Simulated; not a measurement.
The calculation used an electronic-structure code, DFT PBE, scalar-relativistic, plane waves, PAW. All cells share a 420 eV cutoff and Γ-centred k meshes spaced about 0.3 Å⁻¹ or finer (0.25 for metals, 2π included). No spin polarisation.

Temperature and zero-point effects are left out.

Two relaxed structures of PbW₂:

A.

```yaml
crystal:
  lattice:
    - [3.17934, 0.00000, 0.00000]
    - [-1.58967, 2.75339, 0.00000]
    - [0.00000, 0.00000, 13.62362]
  atoms:
    - { symbol: Pb, position: [0.33333, 0.66667, 0.25000] }
    - { symbol: Pb, position: [0.66667, 0.33333, 0.75000] }
    - { symbol: W, position: [0.33333, 0.66667, 0.93380] }
    - { symbol: W, position: [0.66667, 0.33333, 0.06620] }
    - { symbol: W, position: [0.66667, 0.33333, 0.43380] }
    - { symbol: W, position: [0.33333, 0.66667, 0.56620] }
```

B.

```yaml
crystal:
  lattice:
    - [3.21292, 0.00000, 0.00000]
    - [-1.60646, 2.78247, 0.00000]
    - [0.00000, 0.00000, 7.05742]
  atoms:
    - { symbol: Pb, position: [0.00000, 0.00000, 0.50000] }
    - { symbol: W, position: [0.33333, 0.66667, 0.87990] }
    - { symbol: W, position: [0.66667, 0.33333, 0.12010] }
```

Question: Which would you expect to be lower, and how large is the difference?

Answer: A is lower, by 10 meV/atom. A has Pb and W ordered on hcp sites, space group P6_3/mmc (No. 194), 19.9 Å³/atom and no gap on its mesh; B has Pb and W ordered on fcc sites, space group P-3m1 (No. 164), 21.0 Å³/atom and no gap. Counting all near atoms (those within 1.25 times the shortest distance at each site; a plus sign parts nearer from farther groups), A has Pb 12, W 3+9 and B has Pb 12, W 3. The denser one is the lower, and pressure would at first widen the difference. Even the lower one lies +0.75 eV/atom against the reference forms of the elements (uncorrected), so neither is stable at this level. Both come from trial cells of a structure search, whose lowest cell (Cu2Sb type, P4/nmm, 21.3 Å³/atom) lies 93 meV/atom below the lower of the two.

For metals, differences of a few meV/atom aren't resolved. Spin–orbit coupling, which can matter for Pb and W, is left out. Cells relaxed within their symmetry can be saddle points. Some candidate types were left out of the draw beforehand, so a known form may be missing.

Run times: 3 of the runs behind this (PBE cell relaxation; inputs of 3 to 6 atoms) took 35 s to 2.7 min of wall time each, on one thread of Arm Neoverse V1. Launch command: `dft run input.yaml --threads 1 --pin off --max-ram 2560MiB --backend cpu --events-out ev --progress --plain --runs-dir out`. The hosts were shared, and the program was a development build.
